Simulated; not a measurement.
# H started midway between two neighbours in rutile SnO2, 73 atoms, charge +1

All numbers come from an electronic-structure code (PAW, plane waves, no spin–orbit coupling) at the single k point (¼, ¼, ¼) without its symmetry partners. The atoms were relaxed with PBEsol in a fixed cell; other functionals are single points on those atoms unless said otherwise. The valence top and gap of the host come from its small cell on a dense mesh, with the band extrema sought between the mesh points, lined up by the mean potential, PBEsol gap 0.92 eV, HSE06 (atoms relaxed with HSE06) gap 2.75 eV. The charge correction uses an assumed dielectric constant of 12.

Cell: a = 9.538 Å, b = 9.538 Å, c = 9.636 Å, α = 90.00°, β = 90.00°, γ = 90.00°.

Nearest atoms after relaxation, from the placed atom (for vacancies from the middle of the vacant sites): O at 1.01 Å, O at 1.98 Å, O at 2.33 Å, O at 2.33 Å, Sn at 2.44 Å, O at 2.50 Å, O at 2.50 Å, Sn at 2.61 Å.

Chemical potentials μ are those of reference phases of the elements at zero temperature by the same functional (the usual solids, diamond for C, grey Sn, and the molecules H2, N2, O2, F2, Cl2, Br2 and S8).

```
                      functional  E(defect) − E(host) − Σ nμ + q·E_VBM (eV)  monopole (eV)  alignment (eV)  formation energy at E_F = VBM (eV)  moment (μB)             wall time, shared host
                          PBEsol                                      -1.87           0.18            0.01                               -1.68  0 (no spin)  10 s on NVIDIA GB200 (relaxation)
HSE06 (atoms relaxed with HSE06)                                      -2.93           0.18            0.01                               -2.74  0 (no spin)  31 s on NVIDIA GB200 (relaxation)
```

HSE06 (atoms relaxed with HSE06) one-electron levels near the gap (the ten most localised at most), from the host's valence top, not corrected for the charge's images:

```
level (eV)  spin  filling  atoms sharing it  element of the atom with most weight
     -0.16  both     2.00              44.4                                spread
```

All elements are taken at their own reference at once; growth conditions shift these energies, within the limits that competing phases set.

One k point and a cell of this size can leave errors of several tenths of an eV in such numbers.
